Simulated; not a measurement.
Level of theory: DFT PBE, scalar-relativistic, plane waves, PAW, and for the lanthanide a 4f-in-core norm-conserving potential. All cells share a 690 eV cutoff and Γ-centred k meshes spaced at most about 0.3 Å⁻¹ (about 0.25 or finer for metals, 2π included). No spin polarisation.

These are static total energies at zero pressure.

Task: Which of these relaxed structures of TbBe2H2 is the lowest in energy?
1. Space group P-3m1 (No. 164), trigonal, a = 3.821 Å, c = 4.120 Å. Tb is surrounded by 6 H at 2.25 Å, 6 Be at 2.92 Å and 6 Be at 3.12 Å; Be is surrounded by 1 H at 1.47 Å, 3 Be at 2.23 Å, 1 H at 2.65 Å, 3 H at 2.82 Å, 3 Tb at 2.92 Å and 3 Tb at 3.12 Å; H is surrounded by 1 Be at 1.47 Å and 3 Tb at 2.25 Å.
2. Space group P6/mmm (No. 191), hexagonal, a = 3.999 Å, c = 3.576 Å. Tb is surrounded by 6 H at 2.31 Å and 12 Be at 2.92 Å; Be has 2 H at 1.79 Å, 3 Be at 2.31 Å, 6 Tb at 2.92 Å and 6 H at 2.92 Å; H is surrounded by 2 Be at 1.79 Å, 3 Tb at 2.31 Å and 3 H at 2.31 Å.
3. Space group Cmmm (No. 65), orthorhombic, a = 4.407 Å, b = 6.777 Å, c = 3.970 Å. Tb has 4 H at 2.26 Å and 8 Be at 2.83 Å; Be is surrounded by 2 H at 1.69 Å, 2 Be at 2.20 Å, 4 H at 2.76–2.80 Å and 4 Tb at 2.83 Å; H has 2 Be at 1.69 Å, 2 H at 2.16–2.25 Å and 2 Tb at 2.26 Å.

Result: 1. The next of these, cell 2, lies 20 meV/atom higher. Counting H atoms around Be and Tb (those within 1.25 times the shortest such distance or 1.15 times the sum of covalent radii, 1.27 where that leaves under three): cell 1 has Tb 6, Be 1; cell 2 has Tb 6, Be 2; cell 3 has Tb 4, Be 2. All come from invented guesses.

The k mesh leaves some 4 meV/atom of noise in the energy of each metallic cell. With hydrogen, zero-point motion can shift such differences by 10 meV/atom or more. Cells relaxed within their symmetry can be saddle points. Some candidate types were left out of the draw beforehand, so a known form may be missing.

The lanthanide is trivalent by construction, without f bands, f moments or other valences.
